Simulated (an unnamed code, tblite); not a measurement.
ZnSnP2: GFN2-xTB, run from Python

These are simulated results from tblite 0.8.0, not measurements. The cell was built from a prototype and was relaxed with r2SCAN in plane waves (unnamed code). It may be hypothetical. All runs are without spin polarisation.

The symmetry is P3m1 (No. 156, trigonal); conventional cell a = 3.989 Å, c = 6.586 Å, 22.69 Å³ an atom. Around Zn lie 4 P at 2.36–2.49 Å; around Sn lie 4 P at 2.46–2.57 Å; around P lie 1 Zn at 2.49 Å and 3 Sn at 2.57 Å; around P lie 3 Zn at 2.36 Å and 1 Sn at 2.46 Å.

tblite solves periodic systems at the zone centre alone, so the script builds a cluster of 3×3×2 conventional cells (72 atoms), which folds in a coarse mesh of k points.

Input script:

```python
import json
from ase import Atoms
from ase.build import make_supercell
from ase.units import Bohr, GPa, Hartree
from tblite.interface import Calculator

atoms = Atoms(['Zn', 'Sn', 'P', 'P'],
              cell=[[3.98875639, 0.0, 0.0], [-1.99437819, 3.45436436, 0.0], [0.0, 0.0, 6.5860306]],
              scaled_positions=[[0.333333333, 0.666666667, -0.025567528], [0.666666667, 0.333333333, 0.524306019], [0.333333333, 0.666666667, 0.352793255], [0.666666667, 0.333333333, 0.898468254]],
              pbc=True)
cluster = make_supercell(atoms, [[3, 0, 0], [0, 3, 0], [0, 0, 2]])
calc = Calculator('GFN2-xTB', cluster.numbers, cluster.positions / Bohr, lattice=cluster.cell[:] / Bohr, periodic=cluster.pbc)
calc.set('temperature', 0.02 / Hartree)
calc.set('max-iter', 150)
res = calc.singlepoint()
levels = res.get('orbital-energies') * Hartree
nv = round(res.get('orbital-occupations').sum() / 2)
cells = len(cluster) // len(atoms)
out = {'energy_per_cell': res.get('energy') * Hartree / cells, 'homo': levels[nv - 1], 'lumo': levels[nv],
       'stress': (-res.get('virial') * Hartree / cluster.get_volume() / GPa).tolist(), 'charges': res.get('charges')[:len(atoms)].tolist(), 'electrons': 2 * nv / cells}
json.dump(out, open('results.json', 'w'))
for key, value in out.items():
    print(key, value)
```

Command: `python run.py`.

Output:

```
------------------------------------------------------------
  cycle        total energy    energy error   density error
------------------------------------------------------------
      1     -127.4746654907  -1.2791869E+02   3.5788293E-01
      2      42.80436629369   1.7027903E+02   1.1567839E+00
      3     -134.9871245589  -1.7779149E+02   3.2550917E-01
      4     -139.0926834370  -4.1055589E+00   4.7029130E-01
      5     -131.6322376966   7.4604457E+00   7.8097356E-01
      6     -140.8077740327  -9.1755363E+00   8.0656176E-02
      7     -140.9451196108  -1.3734558E-01   1.8248536E-01
      8     -141.0217014983  -7.6581887E-02   1.5940534E-01
      9     -141.0262716230  -4.5701248E-03   1.7124073E-01
     10     -141.0172390775   9.0325455E-03   1.7123997E-01
     11     -141.0319375061  -1.4698429E-02   1.3527032E-01
     12     -141.0440475124  -1.2110006E-02   1.2421718E-01
     13     -141.0316303275   1.2417185E-02   1.1328750E-01
     14     -141.0250660568   6.5642707E-03   1.1617058E-01
     15     -140.9346043644   9.0461692E-02   1.5102801E-01
     16     -140.9336509215   9.5344295E-04   1.4134344E-01
     17     -140.9565239555  -2.2873034E-02   1.2925507E-01
     18     -140.9509011039   5.6228516E-03   1.0356637E-01
     19     -140.9123816690   3.8519435E-02   7.8398009E-02
     20     -140.8960436461   1.6338023E-02   6.7858468E-02
     21     -140.8449604489   5.1083197E-02   6.0122454E-02
     22     -140.8491355269  -4.1750780E-03   6.2864332E-02
     23     -140.8502252173  -1.0896904E-03   6.3682675E-02
     24     -140.8507842015  -5.5898413E-04   6.4728063E-02
     25     -140.8482187486   2.5654529E-03   6.6508094E-02
     26     -140.8480876552   1.3109338E-04   6.6580305E-02
     27     -140.8630497570  -1.4962102E-02   6.0080839E-02
     28     -140.9098242797  -4.6774523E-02   5.1878834E-02
     29     -141.0032446031  -9.3420323E-02   4.3799404E-02
     30     -141.0470135677  -4.3768965E-02   3.6003119E-02
     31     -141.0655590366  -1.8545469E-02   3.1159802E-02
     32     -141.0801594492  -1.4600413E-02   2.2264277E-02
     33     -141.0810944429  -9.3499373E-04   1.8932894E-02
     34     -141.0819820872  -8.8764427E-04   1.6151920E-02
     35     -141.0819656809   1.6406321E-05   1.6193267E-02
     36     -141.0818142111   1.5146972E-04   1.6523973E-02
     37     -141.0831630009  -1.3487898E-03   1.2682179E-02
     38     -141.0834340481  -2.7104721E-04   1.2295148E-02
     39     -141.0833766372   5.7410895E-05   1.2551048E-02
     40     -141.0836039205  -2.2728323E-04   1.2779094E-02
     41     -141.0841977488  -5.9382836E-04   1.1596805E-02
     42     -141.0854973530  -1.2996042E-03   7.9648674E-03
     43     -141.0860087990  -5.1144599E-04   6.4660394E-03
     44     -141.0860024199   6.3791402E-06   6.4491372E-03
     45     -141.0863219689  -3.1954906E-04   5.4471519E-03
     46     -141.0867124564  -3.9048742E-04   4.3827487E-03
     47     -141.0870879548  -3.7549843E-04   3.0325270E-03
     48     -141.0871404156  -5.2460782E-05   2.5616293E-03
     49     -141.0871965137  -5.6098084E-05   2.0966821E-03
     50     -141.0872164242  -1.9910500E-05   2.0120758E-03
     51     -141.0872653492  -4.8925075E-05   1.7437638E-03
     52     -141.0873139898  -4.8640612E-05   1.4007130E-03
     53     -141.0873533190  -3.9329107E-05   8.0899874E-04
     54     -141.0873624038  -9.0848573E-06   6.5178336E-04
     55     -141.0873643153  -1.9115180E-06   7.0603809E-04
     56     -141.0873724230  -8.1076974E-06   5.6487071E-04
     57     -141.0873793994  -6.9763895E-06   4.4787658E-04
     58     -141.0873858576  -6.4581484E-06   3.4359528E-04
     59     -141.0873871997  -1.3420897E-06   2.7869150E-04
     60     -141.0873871718   2.7873938E-08   2.7709823E-04
     61     -141.0873870087   1.6310776E-07   2.8259688E-04
     62     -141.0873878610  -8.5231844E-07   2.4260368E-04
     63     -141.0873881765  -3.1547103E-07   2.5522021E-04
     64     -141.0873885687  -3.9220134E-07   2.8335973E-04
     65     -141.0873894585  -8.8979280E-07   2.2312713E-04
     66     -141.0873898031  -3.4466913E-07   1.9019929E-04
     67     -141.0873904526  -6.4951442E-07   1.0418224E-04
     68     -141.0873904169   3.5737685E-08   1.0999441E-04
     69     -141.0873903278   8.9062667E-08   1.2462109E-04
     70     -141.0873902858   4.2044007E-08   1.3568312E-04
     71     -141.0873904547  -1.6886466E-07   1.0610335E-04
     72     -141.0873905073  -5.2691973E-08   9.1877307E-05
     73     -141.0873905381  -3.0754791E-08   7.6975851E-05
     74     -141.0873905835  -4.5385775E-08   7.4252325E-05
     75     -141.0873905916  -8.1055305E-09   6.8816611E-05
     76     -141.0873905932  -1.6545414E-09   6.9027744E-05
     77     -141.0873905907   2.5295321E-09   7.1060317E-05
     78     -141.0873906031  -1.2375949E-08   7.3634084E-05
     79     -141.0873906064  -3.3379592E-09   7.5749940E-05
     80     -141.0873906148  -8.3883265E-09   6.9971278E-05
     81     -141.0873906052   9.5940038E-09   6.3851391E-05
     82     -141.0873906077  -2.5140139E-09   6.3425161E-05
     83     -141.0873906300  -2.2290095E-08   6.1662080E-05
     84     -141.0873906414  -1.1389119E-08   6.1175416E-05
     85     -141.0873906638  -2.2365526E-08   4.2983606E-05
     86     -141.0873906613   2.5066242E-09   6.4334180E-05
     87     -141.0873906595   1.7464572E-09   6.7950537E-05
     88     -141.0873906638  -4.2464592E-09   5.5241998E-05
     89     -141.0873906639  -1.1328893E-10   5.3348083E-05
     90     -141.0873906704  -6.4635799E-09   5.4626278E-05
     91     -141.0873906848  -1.4424188E-08   4.2535633E-05
     92     -141.0873907010  -1.6188153E-08   2.7925089E-05
     93     -141.0873906926   8.3227860E-09   4.9249484E-05
     94     -141.0873906947  -2.0272637E-09   4.6972532E-05
     95     -141.0873906958  -1.1715713E-09   3.9000362E-05
     96     -141.0873906960  -1.6717649E-10   3.8221262E-05
     97     -141.0873906952   8.6151886E-10   4.1739852E-05
     98     -141.0873907017  -6.5368511E-09   3.8159381E-05
     99     -141.0873907101  -8.4097564E-09   2.2898528E-05
    100     -141.0873907072   2.8542786E-09   2.8977633E-05
    101     -141.0873907087  -1.4958914E-09   2.9810708E-05
    102     -141.0873907121  -3.3751917E-09   2.3530591E-05
    103     -141.0873907131  -1.0345502E-09   1.8498366E-05
------------------------------------------------------------

energy_per_cell -213.28796954812327
homo -9.114926786535912
lumo -9.114926664984518
stress [[1.5503981919446335, 2.5707207441036943e-07, 1.6447306648747137e-06], [2.5707207427731045e-07, 1.5503986321137662, -8.578133368071454e-07], [1.6447306649197725e-06, -8.578133366751829e-07, 1.9558753339021533]]
charges [0.071445845714322, 0.09704611378748595, -0.09078878962045635, -0.07770882640121052]
electrons 16.0
```

The cycle table is in hartree for the whole cluster, and the lines after it are in eV (the energy for one cell). The printed stress is in GPa and positive in compression, and the pressure is its mean diagonal.

GFN2-xTB gives no gap at the points read. On the same cell, plane-wave PBE (unnamed code, 12×12×4 k points and the special points) gives no gap (an overlap of 0.01 eV at the points read) and r2SCAN a level spacing of 0.01 eV, too small to call a gap; on shared hosts these took about 19 and 50 core-seconds on the 4-atom cell. Spin-orbit coupling, left out in all these runs, can cut or reorder the gap by tenths of an eV, up to about 1 eV with Pb or Bi.

The same script was run on cells scaled at fixed shape and fractional coordinates:

| volume (Å³/atom) | energy (meV/atom) | pressure (GPa, positive in compression) | gap (eV) |
| --- | --- | --- | --- |
| 19.96 | 91.3 | 9.95 | 0.32 |
| 21.33 | 29.0 | 5.00 | 0.04 |
| 22.69 | 0.0 | 1.69 | 0.00 |
| 24.05 | -1.7 | -1.12 | 0.00 |
| 25.41 | 16.7 | -3.06 | 0.00 |

A Birch-Murnaghan fit puts the minimum at 23.48 Å³/atom, 3.5 % above the given cell, with a bulk modulus of 46.4 GPa at fixed shape.

xTB was fitted mostly to molecules, and a small cluster samples few k points, so gaps, pressures and kinks along a curve can be far from a solid's.

No spin-orbit coupling is included; it can move band edges with weight on the heavy atoms by tenths of an eV.
